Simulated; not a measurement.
**Piezoelectric tensor of ZnCdTe₂**

Method: DFT PBE, scalar-relativistic, plane waves, PAW. Cutoff 420 eV, 6×6×4 k-points (Γ-centred), fixed occupations. No spin polarisation.

The cell, relaxed at this level:
```
CELL_PARAMETERS angstrom
4.51091 0.00000 0.00000
0.00000 4.51091 0.00000
0.00000 0.00000 6.43719
ATOMIC_POSITIONS crystal
Zn 0.50000 0.50000 0.50000
Cd 0.00000 0.00000 0.00000
Te 0.50000 0.00000 0.26979
Te 0.00000 0.50000 0.73021
```

The structure comes from a generated guess, relaxed at this level; another structure or a mixture of phases may lie lower. Spin–orbit coupling is left out, which matters for heavy elements.

(1) Give the relaxed-ion proper piezoelectric stress tensor e_iJ (C/m², Voigt columns xx yy zz yz xz xy).

(2) With the elastic constants (GPa, Voigt order)
```
65.1 19.0 31.6  0.0  0.0  0.0
19.0 65.1 31.6  0.0  0.0  0.0
31.7 31.7 54.5  0.0  0.0  0.0
 0.0  0.0  0.0 22.8  0.0  0.0
 0.0  0.0  0.0  0.0 22.8  0.0
 0.0  0.0  0.0  0.0  0.0 10.9
```
find the strain coefficients d = e·C⁻¹ (pC/N).

## Answers

(1)
```
x    0.000  0.000  0.000  0.000 -0.109  0.000
y    0.000  0.000  0.000  0.109  0.000  0.000
z   -0.108  0.108  0.000  0.000  0.000  0.000
```
Signs follow the orientation of the cell as given.

(2)
```
x    0.00  0.00  0.00  0.00 -4.78  0.00
y    0.00  0.00  0.00  4.78  0.00  0.00
z   -2.34  2.34  0.00  0.00  0.00  0.00
```

The PBE elastic-constant run behind this (4 atoms in its input) took 16 min on one thread of Intel Xeon at 2.7 GHz, with a peak memory of 0.65 GiB. Command: `dft run input.yaml --threads 1 --pin off --max-ram 2560MiB --backend cpu --events-out ev --progress --plain --runs-dir out`. The host was shared with other jobs. The program was a development build.
